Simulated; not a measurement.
Input and command of a plane-wave DFT calculation:

```yaml
crystal:
  lattice:
    - [4.0635160893, 0.0, 0.0]
    - [-2.0317580447, 3.519108162, 0.0]
    - [0.0, 0.0, 4.3875173722]
  atoms:
    - { symbol: Rh, position: [0.0, 0.0, 0.0] }
    - { symbol: Pb, position: [0.3333333333, 0.6666666667, 0.5] }
    - { symbol: Pb, position: [0.6666666667, 0.3333333333, 0.5] }
basis:
  ecutwfc: 420
kpoints:
  mp_grid: { grid: [6, 6, 4] }
hamiltonian:
  xc: pbe
scf:
  occupations: { method: gaussian, width: 0.1 }
  lower_state_search: "off"
output:
  forces: true
  stress: true
  eigenvalues: true
relax:
  adjacent_minimum: "off"
  f_tol: 0.04
  max_steps: 70
  cell: { stress_tol: 0.4 }
```

```bash
dft run input.yaml --threads 1 --pin off --max-ram 2560MiB --backend cpu --events-out ev --progress --plain --runs-dir out
```

Processor: Arm Neoverse V1, 1 thread, on a host shared with other jobs.

Problem. Estimate time, memory and problem size.

Solution. About 50 s on 1 thread of Arm Neoverse V1, on a shared host, peak memory 0.36 GiB. It solves 27 bands at 21 k points (the mesh reduced by the symmetry that the task leaves, which can be less than the crystal's) with about 1407 plane waves (on the last cell), in 112 SCF iterations over 18 ionic steps.
